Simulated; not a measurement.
**Tl, simple cubic: geometry optimisation**

All numbers below come from DFT, BLYP, plane waves (420 eV) with PAW, scalar-relativistic. (PAW data from PBE, frozen cores regenerated.)

k-point mesh 10×10×10, Fermi-Dirac smearing 0.1 eV, no spin polarisation. Cell and atoms relax.

Starting structure:

```
CELL_PARAMETERS angstrom
3.11688 0.00000 0.00000
0.00000 3.11688 0.00000
0.00000 0.00000 3.11688
ATOMIC_POSITIONS crystal
Tl 0.00000 0.00000 0.00000
```

Q: What cell does the relaxation end in?

A: Pm-3m with a = 3.381 Å; 38.65 Å³ per atom against 30.28 at the start (27.6 %).

Q: How much energy does the relaxation gain?

A: 144.1 meV per atom.

The BLYP relaxation behind this took 4 s on 2 threads (processor not recorded). The program was a development build.
